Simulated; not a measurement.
The calculation used DFT PBE, scalar-relativistic, plane waves, PAW. Cutoff 420 eV, Γ-centred meshes of about 0.25 Å⁻¹ or finer for metals and 0.3 Å⁻¹ for insulators (2π included), Gaussian smearing. No spin polarisation.

These are static total energies at zero pressure.

Compare these two cells of Zr₂ScF₃, each relaxed at this level.

1.

```cif
data_structure
_symmetry_space_group_name_H-M 'P31m'
_symmetry_Int_Tables_number 157
_cell_length_a 5.5808
_cell_length_b 5.5808
_cell_length_c 8.0597
_cell_angle_alpha 90.000
_cell_angle_beta 90.000
_cell_angle_gamma 120.000
_cell_volume 217.39
loop_
_atom_site_label
_atom_site_type_symbol
_atom_site_symmetry_multiplicity
_atom_site_Wyckoff_symbol
_atom_site_fract_x
_atom_site_fract_y
_atom_site_fract_z
_atom_site_occupancy
Zr1 Zr 1 a 0.00000 0.00000 0.19788 1
Zr2 Zr 3 c 0.34377 0.00000 0.48852 1
Sc1 Sc 2 b 0.66667 0.33333 0.16722 1
F1 F 3 c 0.00000 0.34096 0.02128 1
F2 F 3 c 0.00000 0.68075 0.65276 1
```

2.

```cif
data_structure
_symmetry_space_group_name_H-M 'P3m1'
_symmetry_Int_Tables_number 156
_cell_length_a 3.4262
_cell_length_b 3.4262
_cell_length_c 10.9896
_cell_angle_alpha 90.000
_cell_angle_beta 90.000
_cell_angle_gamma 120.000
_cell_volume 111.72
loop_
_atom_site_label
_atom_site_type_symbol
_atom_site_symmetry_multiplicity
_atom_site_Wyckoff_symbol
_atom_site_fract_x
_atom_site_fract_y
_atom_site_fract_z
_atom_site_occupancy
Zr1 Zr 1 c 0.66667 0.33333 0.32498 1
Zr2 Zr 1 b 0.33333 0.66667 0.10986 1
Sc1 Sc 1 b 0.33333 0.66667 0.62453 1
F1 F 1 a 0.00000 0.00000 0.58780 1
F2 F 1 c 0.66667 0.33333 0.71767 1
F3 F 1 a 0.00000 0.00000 0.99716 1
```

Task: Which form is favoured at zero pressure, and by what margin per atom?

Result: Cell 1 is lower, by 91 meV/atom. Cell 1 has space group P31m (No. 157), 18.1 Å³/atom and a gap of 0.28 eV on its mesh; cell 2 has space group P3m1 (No. 156), 18.6 Å³/atom and no gap. Counting F atoms around Sc and Zr (those within 1.25 times the shortest such distance or 1.15 times the sum of covalent radii; a plus sign parts nearer from farther groups; the shortest distance is added where it is long for a bond; a slash parts the counts of unlike sites), cell 1 has Zr 3, Sc 3 and cell 2 has Zr 3/3+4 from 3.5 Å, Sc 3+3. Both come from trial cells of a structure search.

Weakly bound directions are ill-defined at this level, which has no dispersion term (P31m, P3m1), and this can change margins and order among such cells. Kohn–Sham gaps at this level usually fall short of measured ones. Trial moments fell under 0.15 μB along the way in P3m1; another start might hold them. Small gaps are read on the mesh alone, and bands can cross between its points. With atoms moved at random, cell 1 came back. Cell 2 had no clear such test and can be a saddle point.

Wall times, where recorded: PBE single point (6 atoms), 13 s on one thread; PBE cell relaxation (2 runs, 6 to 12 atoms), 2.7 to 8.5 min each on one thread; PBE phonon run, 18 min on 3 threads. They ran on Intel Xeon 6975P-C (Granite Rapids). Launch command of the longest: `dft run input.yaml --threads 3 --pin off --max-ram 7680MiB --backend cpu --events-out ev --progress --plain --runs-dir out`. Each time covers all that its run computed. The hosts were shared with other jobs. The program was a development build.
